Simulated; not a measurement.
The cell is Ga2PN as one 8-atom ordering (R3m) on the zincblende lattice; cell and atoms were relaxed with r2SCAN. It is trigonal, R3m (No. 160); conventional cell a = 3.524 Å, c = 34.768 Å, 15.58 Å³ an atom. N has 4 Ga at 1.95–2.11 Å; N has 4 Ga at 1.94–2.11 Å; P has 4 Ga at 2.25–2.34 Å; P has 4 Ga at 2.25–2.32 Å; Ga has 4 N at 1.94–2.11 Å; Ga has 3 N at 2.11 Å and 1 P at 2.34 Å; Ga has 4 P at 2.25–2.32 Å; Ga has 1 N at 1.95 Å and 3 P at 2.25 Å.

```cif
data_structure
_symmetry_space_group_name_H-M 'R3m:H'
_symmetry_Int_Tables_number 160
_cell_length_a 3.5243
_cell_length_b 3.5243
_cell_length_c 34.7678
_cell_angle_alpha 90.000
_cell_angle_beta 90.000
_cell_angle_gamma 120.000
_cell_volume 373.99
loop_
_atom_site_label
_atom_site_type_symbol
_atom_site_symmetry_multiplicity
_atom_site_Wyckoff_symbol
_atom_site_fract_x
_atom_site_fract_y
_atom_site_fract_z
_atom_site_occupancy
N1 N 3 a 0.00000 0.00000 0.00544 1
N2 N 3 a 0.66667 0.33333 0.07713 1
P1 P 3 a 0.33333 0.66667 0.16066 1
P2 P 3 a 0.00000 0.00000 0.25481 1
Ga1 Ga 3 a 0.66667 0.33333 0.02128 1
Ga2 Ga 3 a 0.33333 0.66667 0.09326 1
Ga3 Ga 3 a 0.00000 0.00000 0.18810 1
Ga4 Ga 3 a 0.66667 0.33333 0.28265 1
```

The questions ask for values computed with an electronic-structure code on this geometry. No magnetic order. The prototype was imposed, so other structures may be more stable.

Given (8×8×8 mesh): With PBE the bands overlap by 0.23 eV (counted from 1, band 36 peaks at Γ and band 37 bottoms out at F–Γ (0.80 of the way from F)): no gap.

Q: Estimate the gap with PBE+SOC on 8×8×8.

A: With PBE+SOC the bands overlap by 0.20 eV (counted from 1, band 72 peaks at Γ and band 73 bottoms out at F–Γ (0.80 of the way from F)): no gap.

Q: What does r2SCAN give for the gap (8×8×8 mesh)?

A: With r2SCAN the bands overlap by 0.09 eV (counted from 1, band 36 peaks at Γ and band 37 bottoms out at F–Γ (0.80 of the way from F)): no gap.

Q: What do these levels agree on?

A: No level opens a gap, but no hybrid is among them, and semilocal functionals can close a real gap.

Only the levels marked +SOC include spin-orbit coupling.

Where bands overlap the cell is a metal at that level, and these k meshes limit energies, forces and stress. Overlaps of a few tenths of an eV in semilocal functionals can be an artefact that a hybrid or GW lifts.

Where an edge lies off the special points, it is a point of the mesh or the k point where a search put PBE's edge or least direct gap, reused for the other functionals, whose own edges may lie a little apart; PBE's own value is read along its path and can be a few hundredths of an eV high.

Run times: 5 timed runs behind this (inputs of 8 atoms) took 16 s to 1.9 min of wall time each (median 78 s), on 4 threads of Arm Neoverse V2. Among them: PBE band structure, 16 s; r2SCAN single point, 28 s; PBE relaxation, 78 s; r2SCAN relaxation, 1.9 min. Launch command: `dft run input.yaml --threads 4 --pin off --max-ram 6451MiB --backend cpu --events-out ev --progress --plain --runs-dir out`. The times give a sense of scale, and aren't a controlled comparison. The hosts were shared, and the program was a development build.
